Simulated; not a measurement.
**Band table of Sr2N (CdCl2 type)**

```xyz
3
Lattice="1.9180 -1.1074 7.0079 0.0000 2.2147 7.0079 -1.9180 -1.1074 7.0079" Properties=species:S:1:pos:R:3 pbc="T T T"
N     0.0000    0.0000    0.0000
Sr    0.0000    0.0000    5.6451
Sr    0.0000    0.0000   15.3787
```

The cell comes from a relaxation on PAW files under the same functional, begun from a prototype that needn't be the stable phase.

Level of theory: DFT with r²SCAN, scalar-relativistic, in the program; a Γ-centred 10×10×10 k mesh, Fermi–Dirac smearing of 0.05 eV, no spin polarisation. LAPW: all electrons, basis error target 0.5 meV/atom.

Path points, in fractions of the reciprocal vectors: Γ (0.000, 0.000, 0.000), T (0.500, 0.500, 0.500), H2 (0.817, 0.183, 0.500), H0 (0.500, -0.183, 0.183), L (0.500, 0.000, 0.000), S0 (0.342, -0.342, 0.000), S2 (0.658, 0.000, 0.342), F (0.500, 0.000, 0.500). The distance column jumps between branches of the path. Levels in eV from the Fermi level; bands 22 to 36, counted from the lowest band of the run. The gap is zero, the pressure -0.01 GPa.

```
# k(1/Å) point b22 b23 b24 b25 b26 b27 b28 b29 b30 b31 b32 b33 b34 b35 b36
0.000 Γ -18.40 -17.68 -17.68 -17.61 -17.59 -17.59 -12.61 -2.85 -1.99 -1.63 -1.63 3.15 3.22 3.85 3.85
0.064 - -18.40 -17.68 -17.68 -17.61 -17.59 -17.59 -12.61 -2.88 -1.94 -1.63 -1.63 2.84 3.46 3.86 3.86
0.128 - -18.39 -17.68 -17.68 -17.62 -17.59 -17.59 -12.61 -2.95 -1.80 -1.63 -1.63 2.44 3.65 3.87 3.87
0.192 - -18.39 -17.68 -17.68 -17.63 -17.59 -17.59 -12.61 -3.03 -1.63 -1.63 -1.60 2.03 3.77 3.89 3.89
0.256 - -18.38 -17.67 -17.67 -17.64 -17.60 -17.60 -12.60 -3.10 -1.63 -1.63 -1.38 1.63 3.83 3.91 3.91
0.320 - -18.37 -17.67 -17.67 -17.65 -17.60 -17.60 -12.60 -3.16 -1.63 -1.63 -1.16 1.28 3.87 3.93 3.93
0.384 - -18.37 -17.67 -17.67 -17.65 -17.60 -17.60 -12.60 -3.19 -1.62 -1.62 -0.99 1.03 3.89 3.94 3.94
0.448 T -18.36 -17.67 -17.67 -17.65 -17.60 -17.60 -12.60 -3.20 -1.62 -1.62 -0.92 0.93 3.90 3.95 3.95
0.596 - -18.36 -17.73 -17.69 -17.63 -17.62 -17.60 -12.58 -3.11 -1.72 -1.61 -0.89 1.15 3.19 4.04 4.38
0.745 - -18.35 -17.83 -17.75 -17.66 -17.62 -17.61 -12.54 -2.83 -1.92 -1.58 -0.79 1.64 2.54 3.83 4.43
0.893 - -18.34 -17.94 -17.84 -17.69 -17.64 -17.62 -12.50 -2.47 -2.07 -1.56 -0.57 2.06 2.14 3.33 4.83
1.041 - -18.36 -18.03 -17.92 -17.72 -17.69 -17.62 -12.46 -2.14 -2.13 -1.55 -0.21 1.81 2.32 3.04 4.78
1.189 - -18.38 -18.10 -17.97 -17.75 -17.73 -17.63 -12.43 -2.10 -1.94 -1.53 0.29 1.76 2.12 2.99 4.27
1.338 - -18.38 -18.12 -18.04 -17.82 -17.71 -17.65 -12.41 -2.03 -1.86 -1.50 0.85 1.80 1.88 2.91 3.90
1.486 H2 -18.36 -18.11 -18.10 -17.86 -17.69 -17.68 -12.40 -1.92 -1.86 -1.49 1.16 1.68 2.00 2.72 3.91
1.799 H0 -18.36 -18.11 -18.10 -17.86 -17.69 -17.68 -12.40 -1.92 -1.86 -1.49 1.16 1.68 2.00 2.72 3.91
1.885 - -18.35 -18.11 -18.10 -17.87 -17.69 -17.68 -12.40 -1.91 -1.84 -1.49 1.12 1.58 2.27 2.54 4.08
1.971 - -18.37 -18.12 -18.07 -17.86 -17.70 -17.67 -12.41 -1.99 -1.76 -1.50 1.02 1.47 2.33 2.60 4.34
2.057 - -18.40 -18.13 -18.02 -17.83 -17.70 -17.67 -12.41 -2.10 -1.68 -1.50 0.92 1.35 2.13 2.94 4.41
2.142 - -18.42 -18.15 -17.96 -17.82 -17.69 -17.67 -12.42 -2.22 -1.59 -1.50 0.84 1.23 1.97 3.28 4.22
2.228 - -18.45 -18.16 -17.90 -17.81 -17.67 -17.67 -12.43 -2.33 -1.52 -1.50 0.78 1.12 1.86 3.60 4.06
2.314 - -18.46 -18.18 -17.86 -17.81 -17.68 -17.66 -12.44 -2.40 -1.49 -1.47 0.74 1.04 1.80 3.86 3.94
2.400 L -18.47 -18.18 -17.85 -17.81 -17.68 -17.65 -12.44 -2.43 -1.49 -1.45 0.73 1.01 1.77 3.90 3.97
2.536 - -18.45 -18.16 -17.84 -17.82 -17.67 -17.65 -12.45 -2.43 -1.53 -1.45 0.26 1.40 1.90 3.90 4.03
2.673 - -18.40 -18.12 -17.83 -17.82 -17.64 -17.64 -12.45 -2.43 -1.67 -1.47 -0.23 1.68 2.25 3.90 4.19
2.810 - -18.37 -18.04 -17.81 -17.79 -17.62 -17.62 -12.48 -2.43 -1.93 -1.50 -0.57 1.89 2.63 3.88 4.35
2.947 - -18.36 -17.92 -17.76 -17.75 -17.61 -17.60 -12.51 -2.42 -2.25 -1.54 -0.84 2.18 3.01 3.77 4.39
3.084 - -18.38 -17.81 -17.71 -17.68 -17.60 -17.59 -12.56 -2.58 -2.30 -1.58 -1.13 2.57 3.30 3.61 4.11
3.220 - -18.39 -17.72 -17.69 -17.62 -17.60 -17.60 -12.60 -2.78 -2.13 -1.62 -1.44 2.98 3.25 3.75 3.92
3.357 Γ -18.40 -17.68 -17.68 -17.61 -17.59 -17.59 -12.61 -2.85 -1.99 -1.63 -1.63 3.15 3.22 3.85 3.85
3.517 - -18.39 -17.73 -17.69 -17.62 -17.60 -17.59 -12.59 -2.75 -2.18 -1.61 -1.38 2.92 3.29 3.70 3.94
3.677 - -18.37 -17.83 -17.77 -17.67 -17.61 -17.59 -12.54 -2.48 -2.35 -1.57 -1.00 2.41 3.40 3.63 3.90
3.837 - -18.35 -17.95 -17.88 -17.71 -17.65 -17.60 -12.49 -2.39 -2.15 -1.53 -0.60 2.04 3.23 3.31 4.01
3.997 - -18.36 -18.04 -17.95 -17.73 -17.71 -17.61 -12.45 -2.30 -1.88 -1.51 -0.19 1.92 2.68 3.17 4.14
4.157 - -18.38 -18.09 -18.01 -17.79 -17.74 -17.63 -12.42 -2.15 -1.76 -1.51 0.29 2.05 2.14 2.94 4.22
4.316 - -18.36 -18.10 -18.08 -17.85 -17.71 -17.66 -12.41 -2.00 -1.77 -1.50 0.83 1.76 2.25 2.61 4.17
4.476 S0 -18.35 -18.10 -18.10 -17.87 -17.69 -17.68 -12.40 -1.91 -1.87 -1.49 1.16 1.65 2.06 2.70 3.90
4.779 S2 -18.35 -18.10 -18.10 -17.87 -17.69 -17.68 -12.40 -1.91 -1.87 -1.49 1.16 1.65 2.06 2.70 3.90
4.853 - -18.37 -18.12 -18.08 -17.85 -17.70 -17.67 -12.40 -2.01 -1.80 -1.49 1.13 1.69 1.95 2.79 3.86
4.927 - -18.39 -18.13 -18.04 -17.83 -17.70 -17.66 -12.41 -2.13 -1.73 -1.48 1.04 1.67 1.86 2.89 3.97
5.001 - -18.42 -18.15 -17.98 -17.81 -17.70 -17.66 -12.42 -2.26 -1.66 -1.48 0.94 1.58 1.78 3.01 4.19
5.075 - -18.44 -18.17 -17.93 -17.80 -17.68 -17.65 -12.43 -2.37 -1.59 -1.48 0.83 1.47 1.73 3.14 4.49
5.149 - -18.46 -18.18 -17.89 -17.80 -17.66 -17.66 -12.44 -2.47 -1.52 -1.48 0.74 1.38 1.69 3.27 4.82
5.223 - -18.48 -18.19 -17.86 -17.80 -17.66 -17.65 -12.44 -2.53 -1.48 -1.48 0.67 1.31 1.66 3.37 5.15
5.298 F -18.48 -18.19 -17.85 -17.80 -17.66 -17.65 -12.45 -2.55 -1.48 -1.46 0.65 1.29 1.65 3.40 5.42
```

Time and hardware: the run behind this (3 atoms in its input) took 2.8 min of wall time on one thread of Arm Neoverse V1, with a peak memory of 0.89 GiB. The command was `dft run input.yaml --threads 1 --pin off --max-ram 3072MiB --backend cpu --events-out ev --progress --plain --runs-dir out`. The host was shared, so the time is rough. The program was a development build.
